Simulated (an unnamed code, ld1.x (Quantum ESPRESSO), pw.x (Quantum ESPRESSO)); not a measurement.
**Equation-of-state test of one ultrasoft potential (Fe)**

Fe (Z = 26), ultrasoft, made with ld1.x (Quantum ESPRESSO) 7.5 (LDA (PW92), scalar-relativistic). Core [Ar], reference 3d6 4s2 4p0. Waves: 4s (bound): rcut 2.20, rcutus 2.30 bohr; 4s channel at 0.15 Ry: rcut 2.20, rcutus 2.30 bohr; 4p (bound, empty): rcut 2.80, rcutus 3.90 bohr; 4p channel at 1.2 Ry: rcut 2.80, rcutus 3.90 bohr; 3d (bound): rcut 1.60, rcutus 2.00 bohr; 3d channel at -0.15 Ry: rcut 1.60, rcutus 2.00 bohr. Local part: all-electron potential smoothed inside 2.20 bohr (lloc = -1). Core correction: none. Augmentation charge: PSQ, inside the norm-conserving radii.

Atomic tests: cutoffs needed: 25 Ry and 40 Ry (the cutoffs (Ry, on a coarse ladder) from which the occupation-weighted sum of valence levels, in a spherical-Bessel basis at the reference potential, stays within 10 and 1 mRy of its value at 400 Ry); ghost test: no extra level below or beside the all-electron valence levels (s, p, d, f tested) (spherical-Bessel basis up to 400 Ry, 20 bohr box); largest excitation error: -178 meV (all-electron minus pseudo) for 3d5 4s2 4p1, out of 7 test configurations.

Crystal test: bcc Fe in pw.x 7.5, no spin, 17³ k-points, Fermi–Dirac smearing 0.01 Ry, cutoffs 50/400 Ry. The reference is all-electron LAPW (unnamed code) with the same functional, mesh and smearing; V0 and B0 come from Birch–Murnaghan fits to the pressures at five volumes. Errors are pseudo minus all-electron; Δ is the rms difference of the E(V) curves that follow from these fits, minima aligned, over ±6 % about the mean V0. Mesh and smearing are coarse, so the numbers serve the comparison and aren't converged zero-temperature values; the lattice is a test structure that the element need not adopt. Spin polarisation and strong correlation are left out, which matters for this element.

All-electron: a0 = 2.702 Å (V0 = 9.86 Å³/atom), B0 = 316.0 GPa.

Task: How far does the potential miss the all-electron equation of state?

Result: mean pressure error (GPa): -14.44; a0 (Å): 2.659; a0 error (%): -1.58; B0 error (%): +7.1; Δ (meV/atom): 32.7. The largest radius (3.90 bohr) exceeds half the bond length (2.21 bohr), so the spheres overlap, which is one possible source of error among others. This is a poor potential for the solid.

| V (Å³/atom) | P all-electron (GPa) | P pseudo (GPa) |
| --- | --- | --- |
| 9.356 | 18.84 | 1.74 |
| 9.602 | 9.03 | -6.69 |
| 9.848 | 0.49 | -13.91 |
| 10.094 | -6.94 | -20.04 |
| 10.340 | -13.40 | -25.26 |

Task: At the middle volume, how do free energy and pressure move when the wave cutoff is lowered (ecutrho held at 400 Ry)?

Result:

```tsv
cutoff (Ry)	shift of F (meV/atom)	shift of P (GPa)
22	+274.2	-23.78
30	+75.4	-0.68
40	+8.4	-1.28
```

Input at the middle volume:

```
&control
  calculation='scf', prefix='x', pseudo_dir='./', outdir='./tmp', tstress=.true., disk_io='none'
/
&system
  ibrav=0, nat=1, ntyp=1, ecutwfc=50, ecutrho=400, nbnd=11,
  occupations='smearing', smearing='fd', degauss=0.01
/
&electrons
  conv_thr=1e-09, mixing_beta=0.4, electron_maxstep=70
/
ATOMIC_SPECIES
Fe 1.0 Fe.UPF
CELL_PARAMETERS angstrom
  -1.35029715 1.35029715 1.35029715
  1.35029715 -1.35029715 1.35029715
  1.35029715 1.35029715 -1.35029715
ATOMIC_POSITIONS crystal
Fe 0.0000 0.0000 0.0000
K_POINTS automatic
17 17 17 0 0 0
```

```bash
pw.x < Fe.scf.in > Fe.scf.out
```

Lines of the output:

```
Message from routine setup:
     using ibrav=0 with symmetry is DISCOURAGED, use correct ibrav instead
     lattice parameter (alat)  =       4.4197  a.u.
     unit-cell volume          =      66.4576 (a.u.)^3
     number of electrons       =         8.00
     number of Kohn-Sham states=           11
     kinetic-energy cutoff     =      50.0000  Ry
     charge density cutoff     =     400.0000  Ry
     scf convergence threshold =      1.0E-09
     Exchange-correlation= PW
     number of k points=   165  Fermi-Dirac smearing, width (Ry)=  0.0100
     iteration #  1     ecut=    50.00 Ry     beta= 0.40
     total energy              =     -42.54838885 Ry
     estimated scf accuracy    <       0.08184978 Ry
     iteration #  2     ecut=    50.00 Ry     beta= 0.40
     total energy              =     -42.56922601 Ry
     estimated scf accuracy    <       0.01397854 Ry
     iteration #  3     ecut=    50.00 Ry     beta= 0.40
     total energy              =     -42.57160490 Ry
     estimated scf accuracy    <       0.00027018 Ry
     iteration #  4     ecut=    50.00 Ry     beta= 0.40
     total energy              =     -42.57161439 Ry
     estimated scf accuracy    <       0.00000979 Ry
     iteration #  5     ecut=    50.00 Ry     beta= 0.40
     total energy              =     -42.57161577 Ry
     estimated scf accuracy    <       0.00000012 Ry
     iteration #  6     ecut=    50.00 Ry     beta= 0.40
     total energy              =     -42.57161580 Ry
     estimated scf accuracy    <       0.00000001 Ry
     iteration #  7     ecut=    50.00 Ry     beta= 0.40
     the Fermi energy is    15.3644 ev
!    total energy              =     -42.57161581 Ry
     estimated scf accuracy    <          5.1E-11 Ry
     smearing contrib. (-TS)   =      -0.01248043 Ry
     The total energy is F=E-TS. E is the sum of the following terms:
     one-electron contribution =       4.58375013 Ry
     hartree contribution      =       7.05643967 Ry
     xc contribution           =      -8.56079220 Ry
     ewald contribution        =     -45.63853298 Ry
     convergence has been achieved in   7 iterations
          total   stress  (Ry/bohr**3)                   (kbar)     P=     -139.10
     Message from routine punch:
     Nothing written, as per user request (disk_io='none')
```

The run at the middle volume (165 k-points, 7 iterations) took about 6.1 s on one core of a shared host (Neoverse-V1, 32 threads, 247 GiB, load 23).
